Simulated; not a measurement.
This guess for In₂TeBr₄ is about to be relaxed.

```cif
data_structure
_symmetry_space_group_name_H-M 'P 1'
_symmetry_Int_Tables_number 1
_cell_length_a 6.6198
_cell_length_b 6.6198
_cell_length_c 6.6198
_cell_angle_alpha 104.492
_cell_angle_beta 104.492
_cell_angle_gamma 119.967
_cell_volume 217.61
loop_
_atom_site_label
_atom_site_type_symbol
_atom_site_fract_x
_atom_site_fract_y
_atom_site_fract_z
_atom_site_occupancy
In1 In 0.75000 0.25000 0.50000 1
In2 In 0.25000 0.75000 0.50000 1
Te1 Te 0.00000 0.00000 0.00000 1
Br1 Br 0.30300 0.30300 0.60600 1
Br2 Br 0.30300 0.69700 0.00000 1
Br3 Br 0.69700 0.69700 0.39400 1
Br4 Br 0.69700 0.30300 0.00000 1
```

Level of theory: DFT PBE, scalar-relativistic, plane waves, PAW. Cutoff 420 eV, Gaussian smearing, Γ-centred meshes. Cell and atoms relax first on a coarse mesh, the cell is then made exact in the group found at 0.06 to 0.08 Å, and last on a converged mesh; the steps can't lower the symmetry of their start. No spin polarisation.

A guess keeps its type if space group and coordination stay and the shape of the cell changes little (axis ratios within about 15 %, angles within 6°); the volume may change.

Question: Does this structure survive the relaxation?

Answer: It doesn't keep its type. The symmetry stays I4/mmm (No. 139). The volume per atom grows by 21.2 %, from 31.1 to 37.7 Å³. The shortest distance goes from 3.19 Å (Br–Br) to 2.78 Å (Te–Br). The ratio c/a of the conventional cell changes by a factor of 1.34. Counting neighbours within 15 % of an atom's shortest distance, the start has Br 9, In 10, Te 4 and the end Br 1, In 8, Te 4. In detail, at the end In has 8 Br at 3.51 Å, 2 In at 4.30 Å and 4 Te at 4.47 Å; Te has 4 Br at 2.78 Å and 8 In at 4.47 Å; Br has 1 Te at 2.78 Å and 4 In at 3.51 Å.

```
CELL_PARAMETERS angstrom
-3.91625 3.91625 4.29951
3.91625 -3.91625 4.29951
3.91625 3.91625 -4.29951
ATOMIC_POSITIONS crystal
In 0.75000 0.25000 0.50000
In 0.25000 0.75000 0.50000
Te 0.00000 0.00000 0.00000
Br 0.25134 0.25134 0.50268
Br 0.25134 0.74866 0.00000
Br 0.74866 0.74866 0.49732
Br 0.74866 0.25134 0.00000
```

Energies over the elements count from the elements' standard structures at the same level, with no fitted energy shifts. The references include crystalline Br.

Question: At what energy does it end?

Answer: −0.495 eV/atom.

The last run used a 6×6×6 mesh for its 7-atom cell and Gaussian smearing of 0.02 eV. Spin–orbit coupling, which can matter for Te, is left out. The reference forms of Br and Te are held partly by dispersion forces, which this level lacks. A structure relaxed within its symmetry needn't be a true minimum. Another cell of the same search, in Pm, lies 101 meV/atom lower, so this cell isn't the stable form at this level.

Time and hardware: 3 of the runs behind this (PBE cell relaxation; inputs of 7 atoms) needed 2.2 to 7 min of wall time each, on one thread of AMD EPYC (Zen 3). Launch command: `dft run input.yaml --threads 1 --pin off --max-ram 2560MiB --backend cpu --events-out ev --progress --plain --runs-dir out`. The hosts were shared with other jobs. The program was a development build.
